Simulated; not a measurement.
## Two states of CoCl$_{2}$

```
CELL_PARAMETERS angstrom
2.03747 -4.92350 -3.01177
-0.00222 1.84514 -3.01413
5.12446 3.37827 -0.00036
ATOMIC_POSITIONS crystal
Co 0.01475 0.05453 0.00621
Cl 0.50500 0.50803 0.01198
Co 0.11626 0.63331 0.73996
Cl 0.66134 0.07957 0.78152
Cl 0.36542 0.89134 0.25982
Cl 0.88873 0.35536 0.25128
```

Level: PBE, with U_eff = 1.44 eV on Co d (atomic projectors); 420 eV; 3×5×3 (shifted by 0.5, 0.5, 0 steps) mesh; methfessel-paxton occupations (width 0.1684 eV); the program, fixed geometry. The cell carries a charge of -1 e on a uniform background.

State A: Co1 up, Co3 up (collinear spin). State B: Co1 up, Cl2 up, Co3 up (collinear spin).

Q: Which state is lower, and how do they differ?

A: State A is lower by 2.2 meV an atom at zero smearing. So small a gap isn't resolved on this mesh where a state is a metal.

```json
{"state": "A", "free energy (meV/atom)": "0.0", "largest moment in a small sphere (μB)": "1.97", "net moment (μB/cell)": "3.77", "gap on mesh (eV)": "metal", "pressure (GPa)": "n/a", "largest force (eV/Å)": "3.65"}
{"state": "B", "free energy (meV/atom)": "1.9", "largest moment in a small sphere (μB)": "2.05", "net moment (μB/cell)": "4.91", "gap on mesh (eV)": "metal", "pressure (GPa)": "n/a", "largest force (eV/Å)": "3.63"}
```

Origin: a cell with a point defect, so it need not be a known compound. Caveats: another magnetic order, which this cell may not hold, can open a gap; the k mesh is coarse if the cell is a metal; atoms or cell far from equilibrium; charged cell with a uniform background; wide smearing.

Of two timed runs behind this (inputs of 6 atoms), the shorter needed 79 s of wall time and the longer 88 s, on one thread (processor not recorded). The program was a development build.
